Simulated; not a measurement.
Theory: DFT PBE, scalar-relativistic, plane waves, PAW. Settings: cutoff 420 eV, Γ-centred meshes spaced at most about 0.3 Å⁻¹, and about 0.25 Å⁻¹ or finer for metals (2π included), Gaussian smearing. No spin polarisation.

All energies are static (0 K, no zero-point motion).

Task: Which of these relaxed structures of Zr₃C is the lowest in energy?
1.

```xyz
4
Lattice="-1.9693 1.9693 4.5714 1.9693 -1.9693 4.5714 1.9693 1.9693 -4.5714" Properties=species:S:1:pos:R:3 pbc="T T T"
Zr    0.0000    1.9693    2.2857
Zr    1.9693    0.0000    2.2857
Zr    0.0000    0.0000    4.5714
C     0.0000    0.0000    0.0000
```

2.

```xyz
4
Lattice="4.0946 0.0000 0.0000 0.0000 4.0946 0.0000 0.0000 0.0000 4.0946" Properties=species:S:1:pos:R:3 pbc="T T T"
Zr    0.0000    2.0473    2.0473
Zr    2.0473    0.0000    2.0473
Zr    2.0473    2.0473    0.0000
C     0.0000    0.0000    0.0000
```

Result: 2. The other, cell 1, lies 68 meV/atom higher. Forms: cell 2 Cu3Au (L1_2) type, Pm-3m; cell 1 TiAl3 (D0_22) type, I4/mmm. Counting Zr atoms around C (those within 1.25 times the shortest such distance or 1.15 times the sum of covalent radii, 1.27 where that leaves under three): cell 2 has C 12; cell 1 has C 12. Both come from invented guesses. The lowest form computed isn't among them: it has space group P6_3/mmc (No. 194), 17.3 Å³/atom and lies 282 meV/atom below the best shown. Even the lowest of the cells shown lies +0.69 eV/atom against the elements.

Cells relaxed within their symmetry can be saddle points. Some candidate types were left out of the draw beforehand, so a known form may be missing.
